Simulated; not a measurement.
Wurtzite LiBr, relaxed with r2SCAN, was run in a PAW code under altered settings. All numbers are computed, without spin polarisation but where a row says otherwise.

```xyz
4
Lattice="4.1577 0.0000 0.0000 -2.0789 3.6007 0.0000 0.0000 0.0000 6.6867" Properties=species:S:1:pos:R:3 pbc="T T T"
Li    0.0000    2.4005   -0.0152
Li    2.0789    1.2002    3.3282
Br    0.0000    2.4005    2.5227
Br    2.0789    1.2002    5.8660
```

The base run's other keys:
```yaml
kpoints:
  mp_grid: { grid: [6, 6, 2] }
hamiltonian:
  xc: hse06
scf:
  occupations: { method: fixed }
  n_extra_bands: 5
```

It takes 13 iterations with 1949 plane waves at 420 eV and 14 k points, and leaves a mean stress of +0.11 GPa. The gap over this mesh is 6.154 eV.

Outcomes, with energy and stress as changes against the base:
```tsv
setting	outcome	ΔF (meV/atom)	Δ mean stress (GPa)	gap on the mesh (eV)	iterations
hamiltonian.xc: wpbeh	converged	–	0.0	6.051	13
hamiltonian.xc: r2scan50 (cutoff then 500 eV)	converged	–	-0.5	8.795	23
basis.xc_grid: 1	converged	0.0	0.0	6.154	13
accuracy: high	converged	0.0	0.0	6.154	11
```
A dash marks a value that wasn't obtained or can't be compared. Stress is positive in compression. The base's mesh is coarse for a hybrid, so its own values aren't converged.

- hamiltonian.xc: wpbeh. The mean stress moves by 0.0 GPa and the gap on the mesh by -0.102 eV (to 6.051). It's another functional on the same cell, so totals aren't comparable.
- hamiltonian.xc: r2scan50. The cutoff follows the functional, from 420 to 500 eV. The mean stress moves by -0.5 GPa and the gap on the mesh by +2.641 eV (to 8.795). It's another functional on the same cell, so totals aren't comparable.

Within 1 meV an atom, 0.1 GPa and 0.005 eV of the base stay: basis.xc_grid: 1; accuracy: high.

Spin-orbit coupling is left out.

The stress of a hybrid is loosely converged in these runs.

The meshes of the hybrids are coarse, so their gaps aren't converged to the digits shown.

Cost: 5 timed runs behind this (inputs of 4 atoms) took 13 to 32 s of wall time each (median 14 s), on 4 threads (processor not recorded). Among them: HSE06 single point, 14 s. Launch command: `dft run input.yaml --threads 4 --pin off --max-ram 3686MiB --backend cpu --events-out ev --progress --plain --runs-dir out`. The program was a development build.
